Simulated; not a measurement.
# What DFT gives for FeB7N8

```
Fe B N
1.0
     0.00000    3.58426    3.58426
     3.58426    0.00000    3.58426
     3.58426    3.58426    0.00000
Fe B N
1 7 8
Direct
  0.00000 0.00000 0.00000
  0.00000 0.00000 0.50000
  0.00000 0.50000 0.00000
  0.00000 0.50000 0.50000
  0.50000 0.00000 0.00000
  0.50000 0.00000 0.50000
  0.50000 0.50000 0.00000
  0.50000 0.50000 0.50000
  0.12836 0.12836 0.12836
  0.12836 0.12836 0.61491
  0.12836 0.61491 0.12836
  0.12500 0.62500 0.62500
  0.61491 0.12836 0.12836
  0.62500 0.12500 0.62500
  0.62500 0.62500 0.12500
  0.62500 0.62500 0.62500
```

The numbers come from plane-wave PAW DFT: r2SCAN, collinear spin, 500 eV, 6×6×6 Γ-centred k points, gaussian occupations (width 0.0455 eV). Nothing was relaxed.

Magnetic state (reached from a saved solution, and it need not be the lowest): Fe1 up.

Metal or insulator?

It is a metal, with about 1.1 states/eV a cell as the mean within 0.25 eV of the Fermi level, mostly Fe d (45 %) and N p (31 %).

How is the charge shared?

Bader charges in e: Fe +1.17, B +2.25, N -2.27 to -1.97. In the mean B gives up most and N takes most.

Give the spin moments.

Fe1 +0.70 μB of spin moment in Bader basins; net size 0.97 μB a cell.

What does the stress say?

The pressure is 56.7 GPa (compression positive), so with the atoms held at these fractions the cell would first expand; the forces are large, so a full relaxation may end otherwise.

Origin: a cell with a point defect, so it need not be a known compound. Caveats: semilocal functionals often miss the gap of such magnets; atoms or cell far from equilibrium.

The run behind this (16 atoms in its input) took 2.3 min on 2 threads (processor not recorded). The program was a development build.
